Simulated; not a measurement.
## Ti: the change of pressure and energy above lowest point with volume per atom

Equation of state of a cubic crystal from periodic Kohn-Sham density functional theory without spin; pressure corrected for the finite basis. The results are calculated, by a development build.

Cell of the first row (space group Fm-3m, No. 225):
```
CELL_PARAMETERS angstrom
0.00000 2.01460 2.01460
2.01460 0.00000 2.01460
2.01460 2.01460 0.00000
ATOMIC_POSITIONS crystal
Ti 0.00000 0.00000 0.00000
```

Settings of every row: formula Ti; structure type fcc; functional PBE; spin treatment none; k mesh 16x16x16; occupation method fermi-dirac; occupation width 0.061225619 eV; wave cutoff 700 eV; datasets hard PAW; density cutoff ratio 4.

Limits: a cubic model structure, not a phase known at ambient conditions; modest k-mesh, values are not fully converged in k; the SCF threshold is loose for a stress in some rows.

| row | volume per atom (Å³) | pressure (GPa) | energy above lowest point (meV/atom) |
| --- | --- | --- | --- |
| 1 | 16.353 | 7.393 | 23.02 |
| 2 | 16.701 | 4.708 | 9.93 |
| 3 | 17.048 | ? | ? |
| 4 | 17.396 | 0.004 | 0 |
| 5 | 17.744 | -2.052 | 2.26 |
| 6 | 18.092 | -3.933 | 8.79 |
| 7 | 18.44 | -5.653 | 19.22 |

Question: what pressure and energy above lowest point should row 3 give?

Worked fit of pressure. Take u = (V_r/V)^(2/3) − 1 with V_r = 17.57 Å³ an atom, which is twice the finite (Eulerian) strain; such expansions in the strain, on which the Birch-Murnaghan equation of state is built, carry the rest volume and the bulk modulus. The shown rows have u = 0.04902, 0.03439, 0.00666, -0.00655, -0.01933, -0.03171. Least squares give pressure = −1.0465 + 155.825 × u + 333.55 × u² GPa; a straight line predicts inner rows, each left out in turn, worse (root mean square 0.21 against 0.0023 GPa). The rows lie off it by -0.001, 0.001, -0.002, 0.001, 0.001, -0.001. The pressure vanishes at u = 0.0066, or V = 17.4 Å³ an atom, and there the bulk modulus at fixed shape and fractions is B = −V dP/dV = (2/3)(1 + u) dP/du = 108 GPa. The withheld row has u = 0.02031, so the fit gives −1.0465 + 155.825 × (0.02031) + 333.55 × (0.02031)² = 2.256 GPa.

The calculation gave 2.251 GPa. The fit lies 0.005 GPa (0.038 % of the column's range) above it; its largest miss of a shown row is 0.002 GPa.

Worked fit of energy above lowest point. Take u = (V_r/V)^(2/3) − 1 with V_r = 17.57 Å³ an atom, which is twice the finite (Eulerian) strain; such expansions in the strain, on which the Birch-Murnaghan equation of state is built, carry the rest volume and the bulk modulus. The shown rows have u = 0.04902, 0.03439, 0.00666, -0.00655, -0.01933, -0.03171. Least squares give energy above lowest point = 0.575 − 171.64 × u + 13019.2 × u² − 3594 × u³ meV/atom; a parabola predicts inner rows, each left out in turn, worse (root mean square 0.073 against 0.017 meV/atom). The rows lie off it by 0.00, 0.01, -0.01, 0.00, 0.01, 0.00. Its lowest point lies at u = 0.0066, or V = 17.4 Å³ an atom, and the curvature there gives the bulk modulus at fixed shape and fractions, B = (4/9)(1 + u)² E″(u)/V = 107 GPa. The withheld row has u = 0.02031, so the fit gives 0.575 − 171.64 × (0.02031) + 13019.2 × (0.02031)² − 3594 × (0.02031)³ = 2.43 meV/atom.

The calculation gave 2.41 meV/atom. The fit lies 0.02 meV/atom (0.087 % of the column's range) above it; its largest miss of a shown row is 0.01 meV/atom.
